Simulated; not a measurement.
# Sr2TaCrO6: a trial structure relaxed, part 3 of 3

Aim: relax Sr2TaCrO6 from this start, K2NaCrF6 type (Fm-3m, No. 225), and see where it ends.

DFT PBE, scalar-relativistic, plane waves, PAW. Earlier steps stand in the parts before.

## (4) Full relaxation (candidate A)

Input file input.yaml:

```yaml
crystal:
  lattice:
    - [0.0, 3.9714513658, 3.9714513658]
    - [3.9714513658, 0.0, 3.9714513658]
    - [3.9714513658, 3.9714513658, 0.0]
  atoms:
    - { symbol: Sr, position: [0.25, 0.25, 0.25] }
    - { symbol: Sr, position: [0.75, 0.75, 0.75] }
    - { symbol: Ta, position: [0.5, 0.5, 0.5] }
    - { symbol: Cr, position: [0.0, 0.0, 0.0], spin: 2.51 }
    - { symbol: O, position: [0.7504948763, 0.2495051237, 0.2495051237] }
    - { symbol: O, position: [0.2495051237, 0.7504948763, 0.2495051237] }
    - { symbol: O, position: [0.2495051237, 0.7504948763, 0.7504948763] }
    - { symbol: O, position: [0.7504948763, 0.2495051237, 0.7504948763] }
    - { symbol: O, position: [0.2495051237, 0.2495051237, 0.7504948763] }
    - { symbol: O, position: [0.7504948763, 0.7504948763, 0.2495051237] }
basis:
  ecutwfc: 420
kpoints:
  mp_grid: { grid: [6, 6, 6] }
hamiltonian:
  xc: pbe
scf:
  occupations: { method: gaussian, width: 0.02 }
output:
  forces: true
  stress: true
  eigenvalues: true
  populations: true
magnetization:
  spin_polarized: true
relax:
  adjacent_minimum: "off"
  f_tol: 0.01
  max_steps: 80
  cell: { stress_tol: 0.05 }
```

Command:

```
dft run input.yaml --threads 1 --pin off --max-ram 2560MiB --backend cpu --events-out ev --progress --plain --runs-dir out
```

Output:

```text
Warning: RAYON_NUM_THREADS=1 ignored (pool sized by the plan → 1); use --threads N
Engine: dft, aarch64-unknown-linux-gnu
Pseudopotentials: kind: paw
Pseudopotential: Sr, paw, valence charge 10, recommended cutoff 420 eV (normal), Sr.paw
Pseudopotential: Ta, paw, valence charge 13, recommended cutoff 420 eV (normal), Ta.paw
Pseudopotential: Cr, paw, valence charge 14, recommended cutoff 420 eV (normal), Cr.paw
Pseudopotential: O, paw, valence charge 6, recommended cutoff 420 eV (normal), O.paw
Functional definition: PBE
  parameter kappa = 0.804
  parameter beta = 0.06672455060314922
  exchange = pbe_x(kappa = kappa, mu = beta*pi^2/3)
  correlation = pbe_c(beta = beta)
Crystal: 10 atoms, lattice volume = 125.279 Å³
Basis set: ecut = 420 eV, 2445 PW (Γ), exchange–correlation on 80×80×80 points (8 copies of the dense FFT grid, shifted against one another)
Bands: 53, of which v1, the nominal top of the filled ones, is band 42 counted from 1 (41 counted from 0)
Symmetry: 48 space group operations
Space group: Fm-3m (ITA 225), of the structure as read, at distance tolerance 5.0e-5 Å
Magnetic group: BNS 225.116 (UNI 1618), of the structure as read, at distance tolerance 5.0e-5 Å
k-points: 16 of 216
Non-local potential: Sr, projectors of the file, l = 0: 3, l = 1: 2, l = 2: 2
Non-local potential: Ta, projectors of the file, l = 0: 3, l = 1: 2, l = 2: 2, l = 3: 1
Non-local potential: Cr, projectors of the file, l = 0: 3, l = 1: 2, l = 2: 3, l = 3: 1
Non-local potential: O, projectors of the file, l = 0: 2, l = 1: 2, l = 2: 1
PAW form: soft (Blöchl's): semilocal exchange-correlation on the pseudo side does not see the compensation charge
PAW one-centre angular grid: Sr, 110 points (default); XC on 64 Gauss nodes
PAW one-centre angular grid: Ta, 590 points (default); XC on 64 Gauss nodes
PAW one-centre angular grid: Cr, 590 points (default); XC on 64 Gauss nodes
PAW one-centre angular grid: O, 110 points (default); XC on 64 Gauss nodes
Initial density: superposition of atomic densities (chi_scale 0.1, normalization cell, long waves kept (reshape's long-wave potential 0.00 eV rms))
Starting moments: Σ|m| = 2.51 μB on 1 of 10 sites
Initial wavefunctions: pseudopotential atomic-orbital guess
Functional: x = pbe(κ = 0.804, μ = 0.2195149727645171), c = pbe(β = 0.06672455060314922)
SCF iter   1: F=—  HF=-23816.951906 eV  |F-HF|=—  |Δ(HF+E_count)|=         —  Δρ=3.69e-2 (↑3.20e-2 ↓3.69e-2)  dr2=3.98e0  dr2_m=4.26e-1  M=2.951 μB ∫|m|=3.032 μB  β_m=0.30  ethr=3.10e-3  ⟨swp⟩=10.9  Hψ=8152  notcnv=0  defer=1
Mixer restart at iter 1: flushing history
preconditioner: auto → Kerker (q_TF=auto, 2.547 Å⁻¹)  [metal: Δε(μ)=0.010 eV  Ē_g=13.189 eV  σ=0.020 eV  W_gap=0.29  n_scr=26 (ndim 8)  ℏωp=26.3 eV  f_vac=0.000  D(μ)=2.79/eV (n_scr^D=14)]
spin=Collinear: Kerker preconditioning applied to the charge; magnetization (m = ρ↑ − ρ↓) channel mixes plain (no charge-response kernel on spin).
SCF iter   2: F=—  HF=-23816.714356 eV  |F-HF|=—  |Δ(HF+E_count)|=   2.38e-1  Δρ=2.75e-2 (↑2.53e-2 ↓2.75e-2)  dr2=2.29e0  dr2_m=3.02e-1  M=3.000 μB ∫|m|=3.074 μB  β_m=0.65  ethr=3.10e-3  ⟨swp⟩=2.2  Hψ=2184  notcnv=0  defer=155
preconditioner: auto → Resta (q_TF=auto, 2.547 Å⁻¹)  ε∞=5.0  [insulator: Δε(μ)=0.204 eV  Ē_g=13.141 eV  σ=0.020 eV  W_gap=1.00  n_scr=26 (ndim 8)  ℏωp=26.3 eV  f_vac=0.000  D(μ)=0.00/eV (n_scr^D=0)  ε∞_Penn≈5.0]
spin=Collinear: Resta preconditioning applied to the charge; magnetization (m = ρ↑ − ρ↓) channel mixes plain (no charge-response kernel on spin).
SCF iter   3: F=—  HF=-23816.295467 eV  |F-HF|=—  |Δ(HF+E_count)|=   4.19e-1  Δρ=6.51e-3 (↑6.51e-3 ↓6.01e-3)  dr2=2.60e-1  dr2_m=1.05e-3  M=3.000 μB ∫|m|=3.120 μB  β_m=0.62  ethr=2.75e-3  ⟨swp⟩=2.8  Hψ=3033  notcnv=0  defer=169
SCF iter   4: F=—  HF=-23816.242585 eV  |F-HF|=—  |Δ(HF+E_count)|=         —  Δρ=3.47e-3 (↑3.47e-3 ↓2.77e-3)  dr2=3.12e-2  dr2_m=1.11e-3  M=3.000 μB ∫|m|=3.138 μB  β_m=0.62  ethr=3.14e-4  ⟨swp⟩=3.3  Hψ=3526  notcnv=0  defer=167
Mixer restart at iter 4: flushing history
SCF iter   5: F=—  HF=-23816.256169 eV  |F-HF|=—  |Δ(HF+E_count)|=   1.36e-2  Δρ=1.54e-3 (↑1.54e-3 ↓1.49e-3)  dr2=7.85e-3  dr2_m=2.45e-4  M=3.000 μB ∫|m|=3.140 μB  β_m=0.79  ethr=3.76e-5  ⟨swp⟩=2.7  Hψ=3234  notcnv=0  defer=167
SCF iter   6: F=—  HF=-23816.260989 eV  |F-HF|=—  |Δ(HF+E_count)|=   4.82e-3  Δρ=1.31e-3 (↑1.31e-3 ↓1.08e-3)  dr2=6.20e-3  dr2_m=4.91e-5  M=3.000 μB ∫|m|=3.144 μB  β_m=0.69  ethr=9.46e-6  ⟨swp⟩=2.2  Hψ=2910  notcnv=0  defer=167
SCF iter   7: F=—  HF=-23816.260610 eV  |F-HF|=—  |Δ(HF+E_count)|=   3.79e-4  Δρ=2.56e-4 (↑2.56e-4 ↓1.59e-4)  dr2=1.16e-4  dr2_m=8.94e-6  M=3.000 μB ∫|m|=3.144 μB  β_m=0.81  ethr=7.47e-6  ⟨swp⟩=2.4  Hψ=3173  notcnv=0  defer=167
SCF iter   8: F=—  HF=-23816.260704 eV  |F-HF|=—  |Δ(HF+E_count)|=   9.37e-5  Δρ=9.69e-5 (↑9.69e-5 ↓7.07e-5)  dr2=2.82e-5  dr2_m=4.06e-7  M=3.000 μB ∫|m|=3.144 μB  β_m=0.90  ethr=1.40e-7  ⟨swp⟩=2.0  Hψ=3241  notcnv=0  defer=167
SCF iter   9: F=—  HF=-23816.260871 eV  |F-HF|=—  |Δ(HF+E_count)|=   1.68e-4  Δρ=1.87e-5 (↑1.87e-5 ↓1.44e-5)  dr2=9.89e-7  dr2_m=3.80e-8  M=3.000 μB ∫|m|=3.144 μB  β_m=0.90  ethr=3.40e-8  ⟨swp⟩=2.0  Hψ=2890  notcnv=0  defer=167
SCF iter  10: F=—  HF=-23816.260872 eV  |F-HF|=—  |Δ(HF+E_count)|=   5.31e-7  Δρ=1.02e-5 (↑1.02e-5 ↓7.86e-6)  dr2=3.70e-7  dr2_m=6.33e-9  M=3.000 μB ∫|m|=3.144 μB  β_m=0.79  ethr=1.19e-9  ⟨swp⟩=2.0  Hψ=2970  notcnv=0  defer=167
SCF iter  11: F=—  HF=-23816.260872 eV  |F-HF|=—  |Δ(HF+E_count)|=   8.96e-9  Δρ=5.34e-6 (↑5.34e-6 ↓3.21e-6)  dr2=1.04e-7  dr2_m=1.97e-9  M=3.000 μB ∫|m|=3.144 μB  β_m=0.90  ethr=4.46e-10  ⟨swp⟩=2.0  Hψ=2986  notcnv=0  defer=167
SCF iter  12: F=-23816.260872 eV  HF=-23816.260872 eV  |F-HF|=1.49e-9  |Δ(HF+E_count)|=   1.04e-8  Δρ=6.65e-7 (↑6.65e-7 ↓6.07e-7)  dr2=2.46e-9  dr2_m=2.32e-11  M=3.000 μB ∫|m|=3.144 μB  ethr=1.20e-10  ⟨swp⟩=13.7  Hψ=7052  notcnv=0
SCF 1 converged in 12 iterations: F = -23816.260872 eV  dr2 = 2.46e-9
relax step   1: F+E_penalty+E_count = -23816.26087189 eV  Δ(F+E_penalty+E_count) = +0.000e0 eV  max|allowed force component| = 7.391e-4 eV/Å  Δτ_max = 0.0000 Å  P = +0.028 GPa  Ω = 125.279 Å³  (12 SCF iters, dr2 threshold 1.00e-7 eV, accepted)
Initial density: handed on by an earlier stage of this run
Starting moments: Σ|m| = 2.51 μB on 1 of 10 sites; this step starts from the density that it was given
Initial wavefunctions: pseudopotential atomic-orbital guess (no wavefunctions were taken with the density)
iter 1 solved again at ethr=1.39e-6 eV; its pass at ethr=3.10e-3 eV (dr2=1.15e-3 eV) is discarded
SCF iter   1: F=—  HF=-23816.260869 eV  |F-HF|=—  |Δ(HF+E_count)|=         —  Δρ=1.24e-6 (↑1.24e-6 ↓1.16e-6)  dr2=4.38e-9  dr2_m=3.78e-11  M=3.000 μB ∫|m|=3.144 μB  β_m=0.65  ethr=1.39e-6  ⟨swp⟩=3.7  Hψ=12489  notcnv=0
eigensolver tolerance schedule: the retry pair's looser diagonalisation over-reported the residual by 262428.21 of it (diagonalisation noise at an unbounded share of the residual, at the tolerance the schedule requests for it); recorded, not acted on — ethr = c·dr2/N_el stays at c = 1.0e-1
preconditioner: auto → Resta (q_TF=auto, 2.547 Å⁻¹)  ε∞=5.0  [insulator: Δε(μ)=0.949 eV  Ē_g=13.103 eV  σ=0.020 eV  W_gap=1.00  n_scr=26 (ndim 8)  ℏωp=26.3 eV  f_vac=0.001  D(μ)=0.00/eV (n_scr^D=0)  ε∞_Penn≈5.0]
spin=Collinear: Resta preconditioning applied to the charge; magnetization (m = ρ↑ − ρ↓) channel mixes plain (no charge-response kernel on spin).
SCF iter   2: F=—  HF=-23816.260872 eV  |F-HF|=—  |Δ(HF+E_count)|=   2.88e-6  Δρ=1.04e-6 (↑1.04e-6 ↓9.59e-7)  dr2=5.10e-9  dr2_m=2.86e-11  M=3.000 μB ∫|m|=3.144 μB  β_m=0.30  ethr=5.28e-12  ⟨swp⟩=5.1  Hψ=5952  notcnv=0
SCF iter   3: F=—  HF=-23816.260872 eV  |F-HF|=—  |Δ(HF+E_count)|=  9.82e-10  Δρ=5.93e-7 (↑5.93e-7 ↓5.63e-7)  dr2=2.33e-9  dr2_m=1.04e-11  M=3.000 μB ∫|m|=3.144 μB  β_m=0.65  ethr=5.28e-12  ⟨swp⟩=2.3  Hψ=2289  notcnv=0
SCF iter   4: F=—  HF=-23816.260872 eV  |F-HF|=—  |Δ(HF+E_count)|=  1.67e-10  Δρ=2.98e-7 (↑2.98e-7 ↓2.88e-7)  dr2=6.97e-10  dr2_m=1.56e-12  M=3.000 μB ∫|m|=3.144 μB  β_m=0.82  ethr=2.81e-12  ⟨swp⟩=2.0  Hψ=2083  notcnv=0
SCF iter   5: F=—  HF=-23816.260872 eV  |F-HF|=—  |Δ(HF+E_count)|=  3.93e-10  Δρ=3.36e-7 (↑3.36e-7 ↓3.08e-7)  dr2=3.66e-10  dr2_m=3.37e-12  M=3.000 μB ∫|m|=3.144 μB  β_m=0.86  ethr=1.00e-12  ⟨swp⟩=2.0  Hψ=2704  notcnv=0
SCF iter   6: F=—  HF=-23816.260872 eV  |F-HF|=—  |Δ(HF+E_count)|=  1.46e-11  Δρ=1.73e-7 (↑1.73e-7 ↓1.54e-7)  dr2=1.18e-10  dr2_m=5.85e-13  M=3.000 μB ∫|m|=3.144 μB  β_m=0.93  ethr=1.00e-12  ⟨swp⟩=1.0  Hψ=1696  notcnv=0
SCF iter   7: F=-23816.260872 eV  HF=-23816.260872 eV  |F-HF|=3.64e-11  |Δ(HF+E_count)|=    0.00e0  Δρ=1.04e-7 (↑1.04e-7 ↓9.48e-8)  dr2=5.42e-11  dr2_m=2.05e-13  M=3.000 μB ∫|m|=3.144 μB  ethr=1.00e-12  ⟨swp⟩=4.2  Hψ=5354  notcnv=0
SCF 2 converged in 7 iterations: F = -23816.260872 eV  dr2 = 5.42e-11
relax step   2: F+E_penalty+E_count = -23816.26087189 eV  Δ(F+E_penalty+E_count) = -8.513e-10 eV  max|allowed force component| = 7.415e-4 eV/Å  Δτ_max = 0.0000 Å  P = +0.028 GPa  Ω = 125.279 Å³  stress off target by 2.76e-2 GPa  SCF on the basis re-selected at this cell (its energy is not comparable with the rows above)  (7 SCF iters)
basis re-selected at this cell: Δ(F+E_penalty+E_count) = -8.513e-10 eV, ΔP = +0.000 GPa vs the last step (what re-selecting the basis moved, of the pressure what is left beyond the Pulay correction that the steps carried, after the strain that the cell walked since its last selection, with what the two solves' SCF thresholds leave and, on support functions, any second-order correction that the steps lacked; it is no measure of the basis error at this ecutwfc). This SCF's stress stands 2.76e-2 GPa from its target on what of the cell is left free (relax.cell.stress_tol is 5.00e-2 GPa) and its largest allowed force component is 7.41e-4 eV/Å (relax.f_tol is 1.00e-2 eV/Å): within both
SCF converged after 7 iterations
Magnetization: 3.0000 μB (43.0000 up, 40.0000 down)
Absolute magnetization: 3.1542 μB (∫|ρ↑−ρ↓|, with the PAW one-centre terms)
Spin contamination: 0.0152 ħ² per cell (⟨S²⟩ above its minimum at these occupations)
Per-site moments (μB) at R_I (Å): [(0.0033299248720976586, 1.1584002139417826), (0.0033299248720974253, 1.1584002139417824), (0.027139846798383906, 0.8207332803512177), (2.284226626715724, 0.8174904080412819), (0.016694055738677962, 0.8174904080412819), (0.01669405573867804, 0.8174904080412819), (0.01669405573867808, 0.8174904080412825), (0.016694055738678073, 0.8174904080412825), (0.016694055738678014, 0.817490408041282), (0.016694055738678028, 0.817490408041282)]
Free energy (F): -23816.260872 eV
Harris-Foulkes:  -23816.260872 eV  (|F-HF|=3.64e-11)
Internal energy: -23816.260872 eV  (E = F + TS)
E sigma→0 (E₀):  -23816.260872 eV
Fermi energy:    12.242250 eV
--- Per-component energies (eV) ---
  E_band       = -483.774937
  E_kinetic    = 2249.045309
  E_local      = -5572.252230  (includes V_loc(G=0)·N_el)
  E_nonlocal   = 785.611972
  E_hartree    = 1987.579071
  E_xc         = -1150.177671
  E_vxc        = -1274.741050  (∫ρ·V_xc dr)
  E_paw        = -15929.589182  (= ΣΔE_a)
  E_vpaw       = -646.612556  (= ΣTr[D̂ρ^β])
  E_aug_tail   = 0.015003  (compensation charges beyond the density's cutoff)
  E_ewald      = -6186.493144
  E_smearing   = -0.000000  (= −TS)
  E_closure    = -0.000000  (closes the sum)
  Σ components = -23816.260872   (vs F -23816.260872, Δ=0.00e0)
--- Forces (eV/Å), atoms counted from 1 ---
  atom   1  Sr     0.00000000    -0.00000000    -0.00000000
  atom   2  Sr    -0.00000000    -0.00000000    -0.00000000
  atom   3  Ta     0.00000000     0.00000000     0.00000000
  atom   4  Cr    -0.00000000     0.00000000    -0.00000000
  atom   5  O     -0.00074145     0.00000000    -0.00000000
  atom   6  O     -0.00000000    -0.00074145     0.00000000
  atom   7  O      0.00074145    -0.00000000    -0.00000000
  atom   8  O      0.00000000     0.00074145    -0.00000000
  atom   9  O      0.00000000    -0.00000000    -0.00074145
  atom  10  O     -0.00000000     0.00000000     0.00074145
  max |Σ_I F_I| component: 1.69e-17 eV/Å
--- Stress (GPa, compression-positive) ---
        0.027565      -0.000000       0.000000
       -0.000000       0.027565      -0.000000
       -0.000000       0.000000       0.027565
  P = ⅓ Tr σ = 0.0276 GPa (0.276 kbar)
--- Band table (eV; the first three rows and the last of 32) ---
  k-point 0 ↑: bands = ["-61.2117", "-57.2133", "-32.5569", "-32.5569", "-32.5569", "-23.8424", "-23.8424", "-23.8424", "-22.7854", "-22.7371", "-7.4712", "-6.5124", "-6.5124", "-6.0227", "-6.0227", "-6.0227", "-4.9948", "-4.9948", "-4.9948", "-4.7691", "-4.7691", "-4.7691", "4.7402", "5.5313", "5.5313", "6.0810", "6.0810", "6.0810", "7.2088", "7.2088", "7.2088", "8.8763", "8.8763", "8.8763", "9.5543", "9.5543", "9.5543", "9.9841", "9.9841", "9.9841", "10.5780", "10.5780", "10.5780", "13.4645", "13.4645", "14.6593", "14.6593", "14.6593", "15.4218", "15.4218", "15.6544", "16.7596", "16.7596"]
  k-point 1 ↑: bands = ["-61.2117", "-57.2133", "-32.5570", "-32.5569", "-32.5569", "-23.8439", "-23.8424", "-23.8424", "-22.7803", "-22.7399", "-7.4511", "-6.5408", "-6.5408", "-6.2594", "-6.0531", "-6.0531", "-4.9300", "-4.9300", "-4.8064", "-4.7488", "-4.7488", "-4.6882", "4.9456", "5.6270", "5.6270", "6.0233", "6.1552", "6.1552", "6.9702", "7.1714", "7.1714", "8.4447", "8.4447", "8.9426", "9.0083", "9.3200", "9.3200", "9.8003", "9.8003", "9.9013", "10.8254", "10.8903", "10.8903", "13.7527", "13.7527", "14.6094", "14.6381", "14.6381", "15.7569", "15.7569", "16.1019", "17.0540", "17.0568"]
  k-point 2 ↑: bands = ["-61.2117", "-57.2133", "-32.5570", "-32.5569", "-32.5569", "-23.8469", "-23.8425", "-23.8425", "-22.7689", "-22.7469", "-7.3628", "-6.6697", "-6.5957", "-6.5957", "-6.1037", "-6.1037", "-4.8083", "-4.8083", "-4.7119", "-4.7119", "-4.5437", "-4.5182", "5.3788", "5.8594", "5.8594", "6.1245", "6.3999", "6.3999", "6.4521", "7.0405", "7.0405", "7.6707", "7.6707", "7.9709", "9.0345", "9.0345", "9.1284", "9.4069", "9.4069", "9.6846", "11.1657", "11.2842", "11.2842", "14.3010", "14.3010", "14.5270", "14.5601", "14.5601", "16.5875", "16.5875", "16.9235", "17.4917", "17.6200"]
  k-point 15 ↓: bands = ["-58.3738", "-57.1868", "-29.7850", "-29.7850", "-29.7849", "-23.8088", "-23.8052", "-23.8036", "-22.7548", "-22.7514", "-7.4188", "-7.0567", "-6.4911", "-6.3279", "-6.2316", "-6.1284", "-4.7173", "-4.6931", "-4.6323", "-4.4727", "-4.3996", "-4.3331", "5.0678", "5.6525", "5.7604", "5.8816", "6.4799", "7.0654", "7.1380", "7.3338", "7.4365", "7.9691", "8.0426", "8.3680", "8.4626", "8.5294", "8.8007", "8.9379", "9.0570", "9.7516", "13.4632", "14.2828", "14.5003", "14.9403", "15.0480", "15.2189", "15.2235", "15.2422", "17.4789", "17.6876", "17.8584", "17.9655", "18.2512"]
--- Relaxed structure (1 steps of the walk, 1 accepted, 1 SCFs on fresh bases) ---
  F+E_penalty+E_count = -23816.26087189 eV   max|allowed force component| = 7.415e-4 eV/Å   (the final SCF, on the basis selected at the relaxed cell)
  cell:  # Å, volume = 125.2788 Å³
    - [0.0, 3.9714513658, 3.9714513658]
    - [3.9714513658, 0.0, 3.9714513658]
    - [3.9714513658, 3.9714513658, 0.0]
  atoms:
    - { symbol: Sr, position: [0.25, 0.25, 0.25] }
    - { symbol: Sr, position: [0.7500000000000001, 0.7500000000000001, 0.7500000000000001] }
    - { symbol: Ta, position: [0.5, 0.5, 0.5] }
    - { symbol: Cr, position: [0.0, 0.0, 0.0] }
    - { symbol: O, position: [0.7504948763, 0.2495051237, 0.2495051237] }
    - { symbol: O, position: [0.2495051237, 0.7504948763, 0.2495051237] }
    - { symbol: O, position: [0.2495051237, 0.7504948763, 0.7504948762999999] }
    - { symbol: O, position: [0.7504948763, 0.2495051237, 0.7504948762999999] }
    - { symbol: O, position: [0.24950512370000003, 0.24950512370000003, 0.7504948763] }
    - { symbol: O, position: [0.7504948763, 0.7504948763, 0.2495051237] }
--- Löwdin populations: 10 sites ---
  site symbol       q [e]    m [muB]
     0     Sr      8.2631     0.0082
     1     Sr      8.2631     0.0082
     2     Ta     11.5700     0.0958
     3     Cr     12.8570     2.6723
     4      O      6.8901     0.0254
     5      O      6.8901     0.0254
     6      O      6.8901     0.0254
     7      O      6.8901     0.0254
     8      O      6.8901     0.0254
     9      O      6.8901     0.0254
  spilling = 0.008509 (of n_electrons = 83.000000)
```

Wall time 47 s (1 thread of Arm Neoverse V1, shared host); peak memory 0.54 GiB.

Relaxation path:

| step | E - E(step 1) (eV/cell) | largest force component (eV/Å) | pressure (GPa) | volume (Å³) |
| --- | --- | --- | --- | --- |
| 1 | 0.0000 | 0.0007 | 0.03 | 125.28 |
| 2 | 0.0000 | 0.0007 | 0.03 | 125.28 |

Step 1 is the start. Step 2 repeats the geometry before it on a plane-wave basis chosen anew for that cell, so its energy need not be comparable with the rows above.

Lengths and angles in the start's conventional setting:

|  | before | after | change |
| --- | --- | --- | --- |
| a (Å) | 7.943 | 7.943 | 0.0 % |
| b (Å) | 7.943 | 7.943 | 0.0 % |
| c (Å) | 7.943 | 7.943 | 0.0 % |
| volume (Å³/atom) | 12.53 | 12.53 | 0.0 % |
| shortest distance (Å) | 1.982 | 1.982 | 0.0 % |
| space group (0.01 Å) | Fm-3m | Fm-3m | same |

The run keeps the 48 symmetry operations of the start, so it could not have lowered the symmetry.

Site by site:

```
atom  moment in the atom's sphere (μB)  Löwdin electrons
 Sr1                              0.00              8.26
 Sr2                              0.00              8.26
 Ta3                              0.03             11.57
 Cr4                              2.28             12.86
  O5                              0.02              6.89
  O6                              0.02              6.89
  O7                              0.02              6.89
  O8                              0.02              6.89
  O9                              0.02              6.89
 O10                              0.02              6.89
```

The Löwdin counts miss 0.71 of the 83 electrons, which the atomic orbitals do not span, so they are no charges.

## (5) Results

The summary covers parts 1 to 3.

Formation energies count from the elements, computed with the same settings in runs not shown here.

Rows marked E are candidates relaxed earlier by the same steps.

| candidate | start | space group at the end | atoms | volume (Å³/atom) | energy above the lowest (meV/atom) | gap on the mesh (eV) | formation energy (eV/atom) | largest moment (μB) |
| --- | --- | --- | --- | --- | --- | --- | --- | --- |
| E1 | K2NaScF6 type (Fm-3m, No. 225) | Fm-3m | 10 | 12.53 | 0.0 | 0.95 | -2.801 | 2.28 |
| A | K2NaCrF6 type (Fm-3m, No. 225) | Fm-3m | 10 | 12.53 | 0.0 | 0.95 | -2.801 | 2.28 |

E1 and A end within 0.1 meV/atom of each other in the same space group, most likely the same structure. The ranking holds among these candidates alone. With -2.80 eV/atom the lowest lies under the elements, which doesn't yet make it stable against other compounds of them. These runs have no spin-orbit coupling; with Ta it would split and shift bands.

These are semilocal Kohn-Sham gaps, which aren't the measured quantity. Such gaps usually fall short of the measured ones.
